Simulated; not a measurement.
## SnO2 (Cassiterite): the gap under strain at three levels

Aim: how the gap of SnO2 (Cassiterite) follows strain, by a semilocal functional, a hybrid and G0W0.

Method: a semilocal functional, HSE06 and G0W0, plane waves, PAW.

### Step 1. Starting point

The structure is tetragonal, space group P4_2/mnm (No. 136). The conventional cell has a = 4.738 Å, b = 4.738 Å, c = 3.187 Å, α = 90.00°, β = 90.00°, γ = 90.00°. Nearest to Sn lie 6 O at 2.05 to 2.06 Å. Nearest to O lie 3 Sn at 2.05 to 2.06 Å. Farther neighbours and most contacts between anions are not listed.

The start is a cell from the Crystallography Open Database. The default PAW set here is soft_2. Its files were made with PBE.

### Step 2. Unstrained: relaxing the ions

Gaps follow bond lengths, so the structure is brought to rest first.

This step: DFT, PBE, plane waves, PAW.

The input, input.yaml:

```yaml
crystal:
  lattice:
    - [4.738, 0.0, 0.0]
    - [0.0, 4.738, 0.0]
    - [0.0, 0.0, 3.1865]
  atoms:
    - { symbol: Sn, position: [0.0, 0.0, 0.0] }
    - { symbol: Sn, position: [0.5, 0.5, 0.5] }
    - { symbol: O, position: [0.3071, 0.3071, 0.0] }
    - { symbol: O, position: [0.1929, 0.8071, 0.5] }
    - { symbol: O, position: [0.6929, 0.6929, 0.0] }
    - { symbol: O, position: [0.8071, 0.1929, 0.5] }
kpoints:
  mp_grid: { grid: [4, 4, 6] }
hamiltonian:
  xc: pbe
scf:
  occupations: { method: fermi_dirac, width: 0.02 }
relax:
  f_tol: 0.01
output:
  write_density: true
  write_potential: true
  elf: true
  volumetric_format: npy
```

On the command line:

```
$ dft run input.yaml --threads 3 --pin off --max-ram 92160MiB --backend cuda --events-out ev --progress --plain --runs-dir out --devices 1 --max-vram 13GiB  # rebuilt from the run's record
```

Numbers of over 12 decimals in the logs are rounded to 6 here.

Output:

```text
GPUs: using 1 of 1 available (devices: 1).
Engine: dft, x86_64-unknown-linux-gnu
Pseudopotentials: kind: paw
Pseudopotential: Sn, paw, valence charge 14, recommended cutoff 420 eV (normal), Sn.paw
Pseudopotential: O, paw, valence charge 6, recommended cutoff 420 eV (normal), O.paw
Functional definition: PBE
  parameter kappa = 0.804
  parameter beta = 0.066725
  exchange = pbe_x(kappa = kappa, mu = beta*pi^2/3)
  correlation = pbe_c(beta = beta)
device memory: the entry about to start is reckoned to put 1.0 GiB on a device that reports 63.3 GiB free (of which the cap on the GPU budget leaves the run 13.0 GiB)
GPU FFT provider: cuFFT
GPU libraries: cuBLAS 13.8.2, cuFFT 12.4.0, cuSOLVER 12.3.4
Crystal: 6 atoms, lattice volume = 71.533 Å³
Basis set: ecut = 420 eV, 1411 PW (Γ), exchange–correlation on 64×64×48 points (8 copies of the dense FFT grid, shifted against one another)
Bands: 32, of which v1, the nominal top of the filled ones, is band 26 counted from 1 (25 counted from 0)
Symmetry: 16 space group operations
Space group: P42/mnm (ITA 136), of the structure as read, at distance tolerance 4.2e-5 Å
k-points: 24 of 96
Non-local potential: Sn, projectors of the file, l = 0: 2, l = 1: 2, l = 2: 2, l = 3: 2
Non-local potential: O, projectors of the file, l = 0: 2, l = 1: 2, l = 2: 1
PAW form: soft (Blöchl's): semilocal exchange-correlation on the pseudo side does not see the compensation charge
PAW one-centre angular grid: Sn, 590 points (default); XC on 64 Gauss nodes
PAW one-centre angular grid: O, 110 points (default); XC on 64 Gauss nodes
Initial density: superposition of atomic densities (neutral atoms: chi_scale 0, normalization atom), corrected by the library's trained network
Initial wavefunctions: pseudopotential atomic-orbital guess
GPU buffer pool allocated for 24576 grid points (all kernels)
GPU transforms: local potential and band sums: pruned to the plane-wave sphere, on 32×32×24
Functional: x = pbe(κ = 0.804, μ = 0.219515), c = pbe(β = 0.066725)
SCF iter   1: F=—  HF=-14317.836750 eV  |F-HF|=—  |Δ(HF+E_count)|=         —  Δρ=1.07e-3  dr2=2.45e-4  ethr=1.77e-3  ⟨swp⟩=7.1  Hψ=3487  notcnv=0
preconditioner: auto → Resta (q_TF=auto, 2.587 Å⁻¹)  ε∞=3.6  [insulator: Δε(μ)=1.283 eV  Ē_g=19.760 eV  σ=0.020 eV  W_gap=1.00  n_scr=18 (ndim 8)  ℏωp=31.7 eV  f_vac=0.027  D(μ)=0.00/eV (n_scr^D=0)  ε∞_Penn≈3.6]
SCF iter   2: F=—  HF=-14317.837873 eV  |F-HF|=—  |Δ(HF+E_count)|=   1.12e-3  Δρ=5.85e-4  dr2=7.62e-5  ethr=4.71e-7  ⟨swp⟩=2.9  Hψ=1798  notcnv=0  defer=31
SCF iter   3: F=—  HF=-14317.838181 eV  |F-HF|=—  |Δ(HF+E_count)|=   3.08e-4  Δρ=1.88e-4  dr2=1.81e-5  ethr=1.47e-7  ⟨swp⟩=2.4  Hψ=1275  notcnv=0  defer=31
[...]
SCF 1 converged in 6 iterations: F = -14317.838193 eV  dr2 = 5.81e-9
[...]
relax step   1: F+E_penalty+E_count = -14317.83819313 eV  Δ(F+E_penalty+E_count) = +0.000e0 eV  max|allowed force component| = 1.943e-1 eV/Å  Δτ_max = 0.0000 Å  (6 SCF iters, dr2 threshold 2.50e-6 eV, accepted)
[...]
relax step   2: F+E_penalty+E_count = -14317.84398372 eV  Δ(F+E_penalty+E_count) = -5.791e-3 eV  max|allowed force component| = 5.138e-2 eV/Å  Δτ_max = 0.0083 Å  (4 SCF iters, dr2 threshold 2.36e-6 eV, accepted)
[...]
relax step   4: F+E_penalty+E_count = -14317.84442359 eV  Δ(F+E_penalty+E_count) = -4.752e-8 eV  max|allowed force component| = 5.735e-4 eV/Å  Δτ_max = 0.0000 Å  (2 SCF iters, accepted)
device memory: the entry about to start is reckoned to put 1.0 GiB on a device that reports 72.3 GiB free (of which the cap on the GPU budget leaves the run 13.0 GiB)
NSCF: frozen V_eff on 24 k-points, pencils in batches of 32, up to order 128
[...]
SCF converged after 2 iterations
Free energy (F): -14317.844424 eV
Harris-Foulkes:  -14317.844424 eV  (|F-HF|=9.96e-9)
Internal energy: -14317.844424 eV  (E = F + TS)
E sigma→0 (E₀):  -14317.844424 eV
Fermi energy:    10.155823 eV
--- Per-component energies (eV) ---
  E_band       = -114.605822
  E_kinetic    = 1085.091791
  E_local      = -2855.583576  (includes V_loc(G=0)·N_el)
  E_nonlocal   = 134.875162
  E_hartree    = 1488.468935
  E_xc         = -1054.898560
  E_vxc        = -563.991517  (∫ρ·V_xc dr)
  E_paw        = -8930.425250  (= ΣΔE_a)
  E_vpaw       = -891.949553  (= ΣTr[D̂ρ^β])
  E_aug_tail   = 0.010016  (compensation charges beyond the density's cutoff)
  E_ewald      = -4185.382942
  E_smearing   = -0.000000  (= −TS)
  E_closure    = 0.000000  (closes the sum)
  Σ components = -14317.844424   (vs F -14317.844424, Δ=0.00e0)
--- Forces (eV/Å), atoms counted from 1 ---
  atom   1  Sn     0.00000000    -0.00000000     0.00000000
  atom   2  Sn    -0.00000000    -0.00000000    -0.00000000
  atom   3  O      0.00057354     0.00057354     0.00000000
  atom   4  O     -0.00057354     0.00057354    -0.00000000
  atom   5  O     -0.00057354    -0.00057354    -0.00000000
  atom   6  O      0.00057354    -0.00057354     0.00000000
  max |Σ_I F_I| component: 3.47e-18 eV/Å
--- Band table (eV; the first three rows and the last of 24) ---
  k-point 0: bands = [... 22 lower, 8.2992, 8.7520, 8.7520, 9.5336, 10.7781, 15.7568, 15.8777, 15.8777, ... 2 higher]
  k-point 1: bands = [... 22 lower, 7.3939, 8.7681, 8.7681, 9.3025, 12.2644, 16.2415, 16.9636, 16.9636, ... 2 higher]
  k-point 2: bands = [... 22 lower, 7.1123, 8.5368, 8.5368, 8.6811, 14.3052, 16.4995, 18.4007, 18.9649, ... 2 higher]
  k-point 23: bands = [... 22 lower, 8.5823, 8.5823, 8.6964, 8.6964, 14.3693, 14.3693, 18.4821, 18.4821, ... 2 higher]
--- Relaxed structure (4 steps of the walk, 4 accepted, 0 SCFs on fresh bases) ---
  F+E_penalty+E_count = -14317.84442359 eV   max|allowed force component| = 5.735e-4 eV/Å
  atoms:
    - { symbol: Sn, position: [0, 0, 0] }
    - { symbol: Sn, position: [0.500000, 0.500000, 0.5] }
    - { symbol: O, position: [0.305399, 0.305399, 0] }
    - { symbol: O, position: [0.194601, 0.805399, 0.5] }
    - { symbol: O, position: [0.694601, 0.694601, 0] }
    - { symbol: O, position: [0.805399, 0.194601, 0.5] }
```

Run time: 9.5 s. Hardware: 1 × NVIDIA H100 80GB HBM3 (shared by 6 runs) with 3 threads of AMD EPYC 7R13 (Zen 3), shared host; peak memory 0.97 GiB.

Step by step:

```csv
step,energy less that of the first step (eV),largest force component (eV/Å)
1,0.0000,0.1943
2,-0.0058,0.0514
3,-0.0062,0.0006
4,-0.0062,0.0006
```

Forces are held to the 16 operations that the run works with; a distortion that breaks them can't arise in this run.

The atoms that moved most (Å):

```csv
atom,dx,dy,dz,length
O3,-0.008,-0.008,0.000,0.011
O4,0.008,-0.008,0.000,0.011
O6,-0.008,0.008,0.000,0.011
O5,0.008,0.008,0.000,0.011
```

### Step 3. Unstrained: PBE

The input, input.yaml:

```yaml
crystal:
  lattice:
    - [4.738, 0.0, 0.0]
    - [0.0, 4.738, 0.0]
    - [0.0, 0.0, 3.1865]
  atoms:
    - { symbol: Sn, position: [0.0, 0.0, 0.0] }
    - { symbol: Sn, position: [0.5, 0.5, 0.5] }
    - { symbol: O, position: [0.305398589, 0.305398589, 0.0] }
    - { symbol: O, position: [0.194601411, 0.805398589, 0.5] }
    - { symbol: O, position: [0.694601411, 0.694601411, 0.0] }
    - { symbol: O, position: [0.805398589, 0.194601411, 0.5] }
kpoints:
  mp_grid: { grid: [6, 6, 8] }
  band_path:
    path:
      - [0.0, 0.0, 0.0]
      - [0.0, 0.5, 0.0]
      - [0.5, 0.5, 0.0]
      - [0.0, 0.0, 0.5]
      - [0.0, 0.5, 0.5]
      - [0.5, 0.5, 0.5]
    npoints: 1
hamiltonian:
  xc: pbe
scf:
  occupations: { method: fermi_dirac, width: 0.02 }
  n_extra_bands: 6
output:
  eigenvalues: true
  forces: true
  stress: true
```

Output:

```text
[...]
GPUs: using 1 of 1 available (devices: 1).
[...]
GPU FFT provider: cuFFT
GPU libraries: cuBLAS 13.8.2, cuFFT 12.4.0, cuSOLVER 12.3.4
Crystal: 6 atoms, lattice volume = 71.533 Å³
Basis set: ecut = 420 eV, 1411 PW (Γ), exchange–correlation on 64×64×48 points (8 copies of the dense FFT grid, shifted against one another)
Bands: 32, of which v1, the nominal top of the filled ones, is band 26 counted from 1 (25 counted from 0)
Symmetry: 16 space group operations
[...]
k-points: 50 of 288
[...]
GPU buffer pool allocated for 24576 grid points (all kernels)
[...]
SCF iter   1: F=—  HF=-14317.844240 eV  |F-HF|=—  |Δ(HF+E_count)|=         —  Δρ=1.08e-3  dr2=2.86e-4  ethr=1.77e-3  ⟨swp⟩=6.7  Hψ=7242  notcnv=0
[...]
SCF iter   6: F=-14317.845777 eV  HF=-14317.845777 eV  |F-HF|=1.06e-8  |Δ(HF+E_count)|=   1.56e-7  Δρ=4.03e-6  dr2=6.81e-9  ethr=1.57e-10  ⟨swp⟩=6.7  Hψ=7051  notcnv=0
SCF 1 converged in 6 iterations: F = -14317.845777 eV  dr2 = 6.81e-9
[...]
NSCF: frozen V_eff on 6 k-points
SCF converged after 6 iterations
Free energy (F): -14317.845777 eV
[...]
Internal energy: -14317.845777 eV  (E = F + TS)
E sigma→0 (E₀):  -14317.845777 eV
Fermi energy:    10.155579 eV
[...]
--- Forces (eV/Å), atoms counted from 1 ---
  atom   1  Sn     0.00000000    -0.00000000     0.00000000
  atom   2  Sn     0.00000000    -0.00000000     0.00000000
  atom   3  O      0.00020704     0.00020704     0.00000000
  atom   4  O     -0.00020704     0.00020704    -0.00000000
  atom   5  O     -0.00020704    -0.00020704    -0.00000000
  atom   6  O      0.00020704    -0.00020704     0.00000000
  max |Σ_I F_I| component: 1.73e-18 eV/Å
--- Stress (GPa, compression-positive) ---
        9.960076       0.000000       0.000000
        0.000000       9.960076       0.000000
        0.000000       0.000000      12.186699
  P = ⅓ Tr σ = 10.7023 GPa (107.023 kbar)
--- Band table (eV; the first three rows and the last of 50) ---
  k-point 0: bands = [... 22 lower, 8.2987, 8.7515, 8.7515, 9.5331, 10.7779, 15.7567, 15.8776, 15.8776, ... 2 higher]
  k-point 1: bands = [... 22 lower, 7.7284, 8.7834, 8.7834, 9.4017, 11.7369, 16.0646, 16.5290, 16.5290, ... 2 higher]
  k-point 2: bands = [... 22 lower, 7.0374, 8.6829, 8.6829, 9.0299, 13.3368, 16.5071, 17.9662, 17.9662, ... 2 higher]
  k-point 49: bands = [... 22 lower, 8.5818, 8.5818, 8.6959, 8.6959, 14.3691, 14.3691, 18.4819, 18.4819, ... 2 higher]
```

The job ended after 12 s (1 × NVIDIA H100 80GB HBM3 (shared by 6 runs) with 3 threads; peak memory 0.93 GiB; 3.8 s of CPU time).

Numbers from this step:

```yaml
pressure: 10.70 GPa
gap: 1.245 eV
valence_top_at: Γ
conduction_bottom_at: Γ
least_direct_gap: 1.245 eV
```

The gap is direct, at Γ. The pressure of 11 GPa says that this functional would expand the cell; it is kept.

### Step 4. Unstrained: G0W0

Now the one-shot GW correction: screening in the RPA, then the self-energy of the levels asked for.

This step: G0W0 on PBE, plane waves, PAW.

input.yaml, the sections that differ from step 3:

```yaml
kpoints:
  mp_grid: { grid: [4, 4, 4] }
scf:
  occupations: { method: fixed }
gw:
  n_empty_bands: 269
  ecut_chi: 140
  qp_bands: [v2, c2]
  qp_kpoints: band_edges
  screening: { model: contour_deformation }
# crystal, hamiltonian: as in step 3
# output: removed
```

Output:

```text
GPUs: using 1 of 1 available (devices: 1).
[...]
GPU FFT provider: cuFFT
GPU libraries: cuBLAS 13.8.2, cuFFT 12.4.0, cuSOLVER 12.3.4
Crystal: 6 atoms, lattice volume = 71.533 Å³
Basis set: ecut = 420 eV, 1411 PW (Γ)
Bands: 32, of which v1, the nominal top of the filled ones, is band 26 counted from 1 (25 counted from 0)
Symmetry: 16 space group operations
[...]
k-points: 18 of 64
[...]
GPU buffer pool allocated for 24576 grid points (all kernels)
[...]
SCF iter   1: F=—  HF=-14317.833896 eV  |F-HF|=—  |Δ(HF+E_count)|=         —  Δρ=1.05e-3  dr2=2.29e-4  ethr=1.77e-3  ⟨swp⟩=4.0  Hψ=2237  notcnv=0  defer=70
[...]
SCF iter   6: F=-14317.835905 eV  HF=-14317.835905 eV  |F-HF|=3.50e-9  |Δ(HF+E_count)|=   1.12e-7  Δρ=2.64e-6  dr2=2.61e-9  ethr=1.29e-10  ⟨swp⟩=6.4  Hψ=2418  notcnv=0
SCF 1 converged in 6 iterations: F = -14317.835905 eV  dr2 = 2.61e-9
[...]
NSCF: frozen V_eff on 18 k-points, pencils in batches of 32, up to order 128
[...]
G₀W₀ screening: q 1/18
[... further progress lines ...]
SCF converged after 6 iterations
Free energy (F): -14317.835905 eV
[...]
Internal energy: -14317.835905 eV  (E = F + TS)
E sigma→0 (E₀):  -14317.835905 eV
Fermi energy:    9.535279 eV
[...]
--- Band table (eV; the first three rows and the last of 18) ---
  k-point 0: bands = [... 22 lower, 8.3020, 8.7536, 8.7536, 9.5353, 10.7788, 15.7577, 15.8786, 15.8786, ... 2 higher]
  k-point 1: bands = [... 22 lower, 7.0394, 8.6849, 8.6849, 9.0320, 13.3385, 16.5085, 17.9676, 17.9676, ... 2 higher]
  k-point 2: bands = [... 22 lower, 7.8714, 7.8714, 8.2815, 8.2815, 15.7286, 15.7286, 19.2960, 19.2960, ... 2 higher]
  k-point 17: bands = [... 22 lower, 8.5842, 8.5842, 8.6979, 8.6979, 14.3702, 14.3702, 18.4826, 18.4826, ... 2 higher]
--- G₀W₀: contour deformation, 7 samples at zero and on the imaginary axis and 2 off it, 64 q-points, 269 empty bands' worth ---
  eigenvalues of the whole cell's RPA ε∞ on this k-mesh (on a slab, of 1 + 4πα/V) = 4.4935, 4.4935, 4.7692; static W/v taken at q = 0 is 0.216123
  bands read: the sum over 295 bands ends inside a degenerate multiplet in 12 slots, whose members it reads at an even weight; the widest, k=1: bands 295 to 296 (counted from 1) at 1/2 each
  gw.qp_kpoints: band_edges: 8 of 18 stored k-points solved, in 1 pass; an edge of the gap read off the rows below is read off those points alone
    valence top: of the k-points left out ik 1 came nearest to being solved in a further pass, in band 26 (counted from 1, as in the quasiparticle table): it holds the edge there only if its correction is more favourable than any solved in that band by at least 0.401 eV; those differ by 0.254 eV
    conduction bottom: of the k-points left out ik 1 came nearest to being solved in a further pass, in band 27 (counted from 1, as in the quasiparticle table): it holds the edge there only if its correction is more favourable than any solved in that band by at least 2.560 eV; those differ by 0.605 eV
  `?` marks the rows in doubt; gw_qp.tsv's column doubts and the gw_qp event give each row's grounds
    ik  band        ε_KS         Σx   Σc(E_QP)       V_xc       Z   E_QP_lin       E_QP  E_QP is
     0    25      8.7536   -26.4200     4.8879   -20.7480  0.7493     7.9573     7.9695  root
     0    26      9.5353   -27.1826     5.2143   -21.1438  0.7500     8.6976     8.7108  root
     0    27     10.7788   -14.4717    -3.4759   -18.6129  0.8215    11.4486    11.4442  root
     0    28     15.7577   -12.0906    -4.7619   -17.8340  0.8006    16.7580    16.7392  root
     2    25      8.2815   -26.2895     5.3908   -19.9227  0.7412     7.2815     7.3055  root
     2    26      8.2815   -26.2895     5.3908   -19.9227  0.7412     7.2815     7.3055  root
     2    27     15.7286   -14.7533    -4.7320   -20.7500  0.7855    17.0263    16.9933  root ?
     2    28     15.7286   -14.7533    -4.7320   -20.7500  0.7855    17.0263    16.9933  root ?
     3    25      8.7960   -26.5172     4.9160   -20.8066  0.7495     7.9888     8.0014  root
     3    26      9.2490   -26.7080     5.1588   -20.6933  0.7494     8.3780     8.3930  root
[...]
17    25      8.6979   -26.6364     5.3969   -20.3116  0.7436     7.7505     7.7701  root
    17    26      8.6979   -26.6364     5.3969   -20.3116  0.7436     7.7505     7.7701  root
    17    27     14.3702   -13.2979    -4.3275   -18.6203  0.8104    15.3804    15.3652  root
    17    28     14.3702   -13.2979    -4.3275   -18.6203  0.8104    15.3804    15.3652  root
```

Wall time 20 s (1 × NVIDIA H100 80GB HBM3 (shared by 6 runs) with 3 threads); peak memory 1.4 GiB; 21 s of CPU time.

This step gave:

```yaml
bands_summed: 295
rpa_eps_infinity_on_this_mesh_eigenvalues: 4.494, 4.494, 4.769
plane_waves_in_the_screening_matrix: 267
q_points_in_the_mesh: 64
g0w0_gap_on_the_mesh: 2.733 eV
k_of_the_valence_top: 0, 0, 0
k_of_the_conduction_bottom: 0, 0, 0
starting_gap_on_the_mesh: 1.243 eV
z_at_the_valence_top: 0.7500
z_at_the_conduction_bottom: 0.8215
least_direct_g0w0_gap_on_the_computed_points: 2.733 eV
```

The gap on the mesh goes from 1.24 eV to 2.73 eV, a correction of +1.49 eV. Between the two edge states, bare exchange in place of the xc potential would open the gap by 10.18 eV, and correlation takes back 8.69 eV.

### Step 5. Unstrained: HSE06

HSE06 mixes in a quarter of exact exchange at short range. Exchange couples all pairs of k points, which makes a full band path dear, so levels are read on the mesh and at chosen points.

This step: DFT, HSE06, plane waves, PAW.

Edit input.yaml of step 4 so:

```diff
@@ -14,11 +14,21 @@
   mp_grid: { grid: [4, 4, 4] }
+  band_path:
+    path:
+      - [0.0, 0.0, 0.0]
+      - [0.0, 0.5, 0.0]
+      - [0.5, 0.5, 0.0]
+      - [0.0, 0.0, 0.5]
+      - [0.0, 0.5, 0.5]
+      - [0.5, 0.5, 0.5]
+    npoints: 1
 hamiltonian:
-  xc: pbe
+  xc: hse06
 scf:
   occupations: { method: fixed }
-gw:
-  n_empty_bands: 269
-  ecut_chi: 140
-  qp_bands: [v2, c2]
-  qp_kpoints: band_edges
-  screening: { model: contour_deformation }
+  n_extra_bands: 6
+output:
+  eigenvalues: true
+  write_density: true
+  write_potential: true
+  elf: true
+  volumetric_format: npy
```

Output:

```text
[...]
GPUs: using 1 of 1 available (devices: 1).
[...]
davidson cushion auto → on  (no smearing: the cushion is to keep the highest requested band from converging to the state above it; pin scf.eigensolver.cushion to override)
[...]
GPU FFT provider: cuFFT
GPU libraries: cuBLAS 13.8.2, cuFFT 12.4.0, cuSOLVER 12.3.4
Crystal: 6 atoms, lattice volume = 71.533 Å³
Basis set: ecut = 420 eV, 1411 PW (Γ)
Bands: 32, of which v1, the nominal top of the filled ones, is band 26 counted from 1 (25 counted from 0)
Symmetry: 16 space group operations
[...]
k-points: 18 of 64
[...]
GPU buffer pool allocated for 24576 grid points (all kernels)
[...]
SCF iter   1: F=—  HF=-14317.842226 eV  |F-HF|=—  |Δ(HF+E_count)|=         —  Δρ=1.17e-3  dr2=3.27e-4  ethr=1.77e-3  ⟨swp⟩=7.7  Hψ=2722  notcnv=0
[...]
hybrid outer 2: dexx = +1.207e-6 eV, tail = 1.68e-7 eV, Δε = 5.35e-3 eV (about 3.13e-4 eV left of the loop's levels)
[...]
hybrid SCF converged: 2 outer / 9 inner (+2 warm-up), last move |dexx| = 1.21e-6 eV, tail = 1.68e-7 eV
Stability not checked: this state was not tested for a lower state beside it, because the functional holds exact exchange (a hybrid, or Hartree-Fock), whose exchange loop this test does not read (fock_operator; see scf.lower_state_search)
Free energy (F): -14325.530871 eV
Frozen-core exchange: fock
[...]
Internal energy: -14325.530871 eV  (E = F + TS)
E sigma→0 (E₀):  -14325.530871 eV
Fermi energy:    8.190681 eV
[...]
--- Band table (eV; the first three rows and the last of 18) ---
  k-point 0: bands = [... 22 lower, 7.1525, 7.4672, 7.4672, 8.1907, 11.1937, 16.4073, 16.4073, 16.4475, ... 2 higher]
  k-point 1: bands = [... 22 lower, 5.8655, 7.3765, 7.3765, 7.6519, 13.8542, 17.3714, 18.6566, 18.6566, ... 2 higher]
  k-point 2: bands = [... 22 lower, 6.4143, 6.4143, 6.8428, 6.8428, 16.5326, 16.5326, 20.0204, 20.0204, ... 2 higher]
  k-point 17: bands = [... 22 lower, 7.2429, 7.2429, 7.2799, 7.2799, 14.9902, 14.9902, 19.0836, 19.0836, ... 2 higher]
```

Elapsed: 37 s, on 1 × NVIDIA H100 80GB HBM3 (shared by 6 runs) with 3 threads; peak memory 1.3 GiB; 28 s of CPU time.

Numbers from this step:

| Quantity | Value |
| --- | --- |
| gap | 3.003 eV |
| valence top at | Γ |
| conduction bottom at | Γ |
| least direct gap | 3.003 eV |
| exact-exchange fraction | 0.25 |

The gap stands +1.76 eV against PBE.

[end of part 1 of 4]

[Paths, hosts, dates, memory and timing lines, banners, echoed tables and standing remarks are left out of the program output.]

[Logs are printed without paths, hosts, clocks, repeated set-up lines and the standing remarks that a program may print on its own settings, such as how far it seeks lower states.]

[Runs of the session that timed out or met a known fault of the program may be left out.]

[Cells called generated may have been cut or substituted from an entry of the Crystallography Open Database or the Materials Project.]

[Hosts, paths, dates, database ids (printed as entryN), source tags and the programs' standing remarks are cut or masked in the printed files.]
